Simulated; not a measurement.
PdS2 as a 1T monolayer, relaxed with r2SCAN. The sheet's in-plane cell has a = 3.513 Å, b = 3.513 Å (γ = 120.0°), and its outermost atoms lie 2.51 Å apart along the normal. Around Pd lie 6 S at 2.39 Å; around S lie 3 Pd at 2.39 Å.

5 runs of the program on this cell differ in the functional (and in the settings that go with it). Levels are in eV from each run's valence top; v1 is the last filled band, c1 the first empty one.

Run A, mean stress -0.8 N/m (compression positive):

| point | v5 | v3 | v1 | c1 | c2 | c3 |
| --- | --- | --- | --- | --- | --- | --- |
| Γ | -3.62 | -0.67 | 0.00 | 3.25 | 3.25 | 6.73 |
| M | -3.12 | -2.13 | -1.48 | 2.81 | 3.04 | 7.33 |
| K | -3.90 | -2.32 | -1.40 | 2.21 | 2.21 | 8.91 |

Run B, mean stress 0.0 N/m (compression positive):

| point | v5 | v3 | v1 | c1 | c2 | c3 |
| --- | --- | --- | --- | --- | --- | --- |
| Γ | -3.19 | -0.63 | 0.00 | 2.75 | 2.75 | 6.35 |
| M | -2.68 | -1.82 | -1.39 | 2.28 | 2.52 | 6.74 |
| K | -3.61 | -2.21 | -1.15 | 1.70 | 1.70 | 8.29 |

Run C, mean stress +1.2 N/m (compression positive):

| point | v5 | v3 | v1 | c1 | c2 | c3 |
| --- | --- | --- | --- | --- | --- | --- |
| Γ | -3.03 | -0.63 | 0.00 | 2.58 | 2.58 | 5.60 |
| M | -2.49 | -1.72 | -1.36 | 2.12 | 2.36 | 6.23 |
| K | -3.50 | -2.16 | -1.07 | 1.55 | 1.55 | 7.72 |

Run D, mean stress -1.4 N/m (compression positive):

| point | v5 | v3 | v1 | c1 | c2 | c3 |
| --- | --- | --- | --- | --- | --- | --- |
| Γ | -4.12 | -0.72 | 0.00 | 3.93 | 3.93 | 6.86 |
| M | -3.66 | -2.50 | -1.59 | 3.53 | 3.75 | 7.91 |
| K | -4.22 | -2.44 | -1.70 | 2.89 | 2.89 | 9.50 |

Run E, mean stress -2.8 N/m (compression positive):

| point | v5 | v3 | v1 | c1 | c2 | c3 |
| --- | --- | --- | --- | --- | --- | --- |
| Γ | -3.06 | -0.67 | 0.00 | 2.57 | 2.57 | 5.64 |
| M | -2.50 | -1.74 | -1.38 | 2.09 | 2.34 | 6.02 |
| K | -3.53 | -2.21 | -1.07 | 1.50 | 1.50 | 7.57 |

Problem. Match the runs to LDA, PBE, r2SCAN, r2SCANh, PBE0.

Solution. A is r2SCANh, B is r2SCAN, C is PBE, D is PBE0, E is LDA. In order of the gap: LDA 1.15, PBE 1.23, r2SCAN 1.38, r2SCANh 1.82, PBE0 2.42 eV. The stress vanishes for r2SCAN, which relaxed the cell.

These are computed values for a spin-unpolarised cell that may be hypothetical; none is a measurement.

Spin-orbit coupling is left out.

The program warns that its thresholds are loose for a hybrid's stress.

The meshes of the hybrids are coarse, so their gaps aren't converged to the digits shown.

Wall-clock times with 3 atoms in the input: LDA single point, 4 s on 2 threads; PBE band structure, 4.6 s on 2 threads; r2SCAN single point, 9.3 s on 2 threads; PBE relaxation, 25 s on one NVIDIA H100 GPU, with 2 threads; r2SCAN relaxation, 34 s on one NVIDIA H100 GPU, with 2 threads; r2SCANh single point, 50 s on one NVIDIA H100 GPU, with 2 threads; PBE0 single point, 50 s on one NVIDIA H100 GPU, with 2 threads. They ran on 2 threads of AMD EPYC 7R13 (Zen 3), plus one NVIDIA H100 GPU for 4 of the runs. This isn't a like-for-like benchmark. The hosts were shared with other jobs. The program was a development build.
